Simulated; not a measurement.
## What DFT gives for Ba$_{2}$CaOsO$_{6}$

```
Os Ca Ba O
1.0
     0.00000    4.21983    4.21983
     4.21983    0.00000    4.21983
     4.21983    4.21983    0.00000
Os Ca Ba O
1 1 2 6
Cartesian
  0.0000 0.0000 0.0000
  4.2198 4.2198 4.2198
  2.1099 2.1099 2.1099
  6.3297 6.3297 6.3297
  1.9398 4.2198 4.2198
  6.4998 4.2198 4.2198
  4.2198 1.9398 4.2198
  4.2198 6.4998 4.2198
  4.2198 4.2198 1.9398
  4.2198 4.2198 6.4998
```

The numbers come from plane-wave PAW DFT: r2SCAN, with U_eff = 3.12 eV on Os d (all-electron-ortho-atomic projectors), collinear spin, 500 eV, 5×5×5 Γ-centred k points, fermi-dirac occupations (width 0.0214 eV). Nothing was relaxed.

Magnetic state (reached from a saved solution, and it need not be the lowest): Os1 up.

**Stress.** The pressure is -3.6 GPa (compression positive), so with the atoms held at these fractions the cell would first shrink.
**Forces.** The largest is on O10 (and as large on other atoms): 0.38 eV/Å, components (0.10, 0.10, 0.35). It makes 21° with the line to a nearest neighbour, Os1 at 1.94 Å, pointing towards it.
**Charges.** Bader charges in e: Ba +1.61, Ca +1.57, Os +2.55, O -1.22. In the mean Os gives up most and O takes most.
**Electronic structure.** The gap is 0.15 eV, indirect or between spins (the least direct gap found is 0.48 eV).

Origin: a known structure type with other elements, at an estimated volume, so it need not be a known compound. Caveats: the state breaks the symmetry of the cell; no spin-orbit coupling, which can shift this gap by tenths of an eV.

The run behind this (10 atoms in its input) needed 4.1 min (wall time) on 2 threads (processor not recorded). The program was a development build.
